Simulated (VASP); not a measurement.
Crystal: MnBr2.

```
Mn Br
1.0
     0.00000    3.34348    3.34348
     3.34348    0.00000    3.34348
     3.34348    3.34348    0.00000
Mn Br
1 2
Direct
  0.00000 0.00000 0.00000
  0.25000 0.25000 0.25000
  0.75000 0.75000 0.75000
```

The cell comes from a database or a generator and needn't be the stable form of this composition.

Base run:

```yaml
Program: VASP 6.6.1
Functional: PBEsol
Potentials_or_basis: VASP PAW PBE potentials, release 64 (Mn_pv, Br)
Cutoff: 520 eV
k_mesh: 5 × 5 × 5
Occupations: gaussian, width 0.05 eV
Spin: collinear spin, ferromagnetic start
Starting_moments: "[4.0, 0.0, 0.0] μB"
Fixed_moment: 3 μB
Hubbard_terms: Mn d U = 4 eV
```

Its results: pressure -4.3 GPa; site moments Mn +3.62; Br -0.27 μB.

The run is repeated on the same cell with these changes: hubbard terms from Mn d U = 4 eV to Mn d U = 5 eV. What comes out?

Pressure -3.8 GPa; site moments Mn +3.79; Br -0.31 μB.

Caveats: the PAW data sets were made with another functional, which shifts forces and pressure a little; the total moment is fixed, so each spin has its own Fermi level.

Cost: two timed runs behind this (PBEsol+U single point; inputs of 3 atoms) needed 21 s of wall time each, on one MPI rank of Intel Xeon 6975P-C (Granite Rapids). Launch command: `mpirun -np 1 vasp_std > vasp.out`. The hosts were shared, so the times are rough.
